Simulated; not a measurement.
Calculated ¹⁷O NMR of the central transition for CaP2H2O7 at a changed volume

Cell: a structure deposited in the COD, relaxed with PBE at fixed cell and then changed (volume scaled by 0.98, ions relaxed).

Space group C2/c (No. 15); a = 7.2784, b = 8.0736, c = 9.6977 Å, β = 101.24°.

| site | Wyckoff | site symmetry | x | y | z |
| --- | --- | --- | --- | --- | --- |
| Ca | 4a | -1 | 0.0000 | 0.0000 | 0.0000 |
| H | 8f | 1 | 0.2883 | 0.2067 | 0.3484 |
| P | 8f | 1 | 0.6645 | 0.8890 | 0.1878 |
| O11 | 8f | 1 | 0.7562 | 0.0288 | 0.1216 |
| O15 | 8f | 1 | 0.8103 | 0.8288 | 0.3235 |
| O19 | 8f | 1 | 0.5893 | 0.7449 | 0.0980 |
| O23 | 4e | 2 | 0.5000 | 0.9809 | 0.2500 |

One atom of each set is listed; the run and its k-mesh use a cell of 24 atoms with edges of 5.44, 5.44, 9.70 Å.

Computed with an electronic-structure code: DFT, PBE, plane waves and PAW, scalar-relativistic, 420 eV cutoff, Γ-centred 4×4×3 k-points, Fermi–Dirac smearing 0.02 eV.

¹⁷O has I = 5/2 and Q = -25.58 mb (Pyykkö 2018); at 7.05 T its Larmor frequency is ν₀ = 40.7 MHz. Only the quadrupole interaction is simulated: positions count from each site's isotropic chemical shift, and shift anisotropy, dipolar and J coupling are left out.

**Question.** What does the ¹⁷O spectrum (static powder) show for each site?

**Answer.** 

```csv
site,first shell,C_Q (MHz),η,P_Q (MHz),δ_QIS (ppm),breadth (kHz)
O11,"1 P at 1.52 Å; also 1 H at 1.51 Å, 1 Ca at 2.33 Å",-5.33,0.40,5.46,-108,29.5
O15,"1 H at 1.03 Å, 1 P at 1.60 Å, angle 112°; also 1 Ca at 2.41 Å",-6.58,0.96,7.52,-205,62.5
O19,"1 P at 1.49 Å, 1 Ca at 2.23 Å, angle 169°",-5.19,0.05,5.19,-97.6,21.6
O23,"2 P at 1.62 Å, angle 126°",-7.75,0.55,8.14,-240,69.2
```

δ_QIS = −(ν_Q²/30ν₀²)[I(I+1) − 3/4](1 + η²/3) × 10⁶ ppm with ν_Q = 3|C_Q|/[2I(2I−1)]; it falls as 1/B₀² in ppm, and the breadth as 1/B₀ in kHz.

At O11 V_zz points along its bond to P (within 5°). At O19 V_zz points along the shorter of its two bonds, to P (within 2°). At O23 V_zz runs parallel to the line that joins its two neighbours (within 1°).

Run time: the run behind this (24 atoms in its input) took 66 s of wall time on one thread of Intel Xeon 6975P-C (Granite Rapids). Command: `dft run input.yaml --threads 1 --pin off --max-ram 3072MiB --backend cpu --events-out ev --progress --plain --runs-dir out`. The host was shared with other jobs. The program was a development build.
